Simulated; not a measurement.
The elements of this relaxed trial crystal are hidden behind letters.

```
lattice vectors (Å)
   2.3939   -2.3931    0.0000
   2.3939    2.3931    0.0000
  -1.7333    0.0000    5.2541
fractional positions
X 0.2759 0.2759 0.5690
X 0.7241 0.7241 0.4310
Z 0.0000 0.0000 0.0000
```

Method: DFT PBE, scalar-relativistic, plane waves, PAW. Settings of the last relaxation (3-atom cell): 420 eV, 14×14×10 k points, Gaussian smearing of 0.10 eV, no spin polarisation.

* Space group: C2/m (No. 12)
* Conventional cell: a = 4.788 Å, b = 4.786 Å, c = 5.533 Å, β = 108.3°
* Volume per atom: 20.07 Å³
* Density: 4.82 g/cm³
* Formation energy: +0.39 eV/atom
* Gap on the 14×14×10 mesh of the 3-atom cell: 0 eV (a metal)

Energies are uncorrected and count from the elements' standard states at the same level.

Task: X is a p-block element of period 3 and Z is a p-block element of period 5. Which elements are they?

Result: X = Si, Z = Sn, so the formula is Si2Sn. Density times volume gives a mean mass of 4.82 × 20.07/1.6605 = 58.3 u per atom, and this set has 58.3 u. Among the elements that the hints allow, noble gases aside, only these give it. Si is surrounded by 4 Si at 2.49–2.51 Å, 2 Sn at 3.01–3.07 Å, 2 Sn at 3.31 Å, 4 Si at 3.38 Å and 1 Sn at 3.54 Å; Sn is surrounded by 4 Si at 3.01–3.07 Å, 4 Si at 3.31 Å, 4 Sn at 3.38 Å and 2 Si at 3.54 Å.

Symmetry constrained the relaxation, so the result can be a saddle point. Another cell of Si2Sn relaxed alike, in P-3m1, lies 253 meV/atom lower, so this cell isn't the stable form at this level.

Wall-clock times, where recorded: PBE single point (3 atoms), 3.4 s; PBE cell relaxation (4 runs, 3 to 6 atoms), 37 s to 6.3 min each. They ran on one thread of Arm Neoverse V1. Launch command: `dft run input.yaml --threads 1 --pin off --max-ram 2560MiB --backend cpu --events-out ev --progress --plain --runs-dir out`. The times give a sense of scale, and aren't a controlled comparison. The hosts were shared, and the program was a development build.
